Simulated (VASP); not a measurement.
Wanted: the native input for a VASP 6.6.1 run.

- Task: relaxation of cell and atoms
- Functional: LDA
- Potentials or basis: VASP PAW LDA potentials, release 64 (Cd, O)
- Cutoff: 520 eV
- k mesh: 14 × 14 × 14
- Occupations: gaussian, width 0.1 eV
- Spin: no spin polarisation
- Target pressure: 45 GPa
- Further INCAR settings: ALGO = Normal; EDIFF = 1e-07; IBRION = 2; EDIFFG = -0.002; NSW = 80; ISIF = 3
- Target pressure: 45 GPa

The structure of CdO lies in POSCAR:

```
CdO                                     
1.0
    2.6346088113      0.0000000000      0.0000000000
    0.0000000000      2.6346088113      0.0000000000
    0.0000000000      0.0000000000      2.6346088113
  Cd              O             
     1     1
Direct
     0.0000000000000000    0.0000000000000000    0.0000000000000000
     0.5000000000000000    0.5000000000000000    0.5000000000000000
```

The cell was built by a generator and needn't be a form met in nature.

One way to write it, as run:

INCAR

```
ALGO = Normal
EDIFF = 1E-7
EDIFFG = -0.002
ENCUT = 520
IBRION = 2
ISIF = 3
ISMEAR = 0
LASPH = T
LCHARG = F
LREAL = F
LWAVE = F
NELM = 100
NSW = 80
PREC = Accurate
PSTRESS = 450.0
SIGMA = 0.1
```

KPOINTS

```
k-points
0
Gamma
  14 14 14
```

Potentials or basis: VASP PAW LDA potentials, release 64 (Cd, O).

Run with:

```bash
$ cat potpaw_LDA.64/Cd/POTCAR potpaw_LDA.64/O/POTCAR > POTCAR
$ mpirun -np 1 vasp_std > vasp.out
```

It gave:

| Property | Result |
| --- | --- |
| Relaxed volume | 9.80 Å³/atom |
| Relaxed cell | a = 2.697 Å, b = 2.697 Å, c = 2.697 Å, α = 90.00°, β = 90.00°, γ = 90.00° |
| Space group after relaxing (to 0.05 Å) | Pm-3m (No. 221) |
| Energy change on relaxing (the enthalpy is what falls) | -243.6 meV/atom |
| Ionic steps | 16 |
| Pressure after relaxing | 45.0 GPa |
| Band gap on the k mesh | none (metal or under the smearing width) |

Caveat: the cell is relaxed towards a set pressure, so the enthalpy falls and the energy may rise.

Wall time 46 s on 1 thread of Intel(R) Xeon(R) 6975P-C (Granite Rapids), with other jobs on the host, peak memory 0.15 GiB.
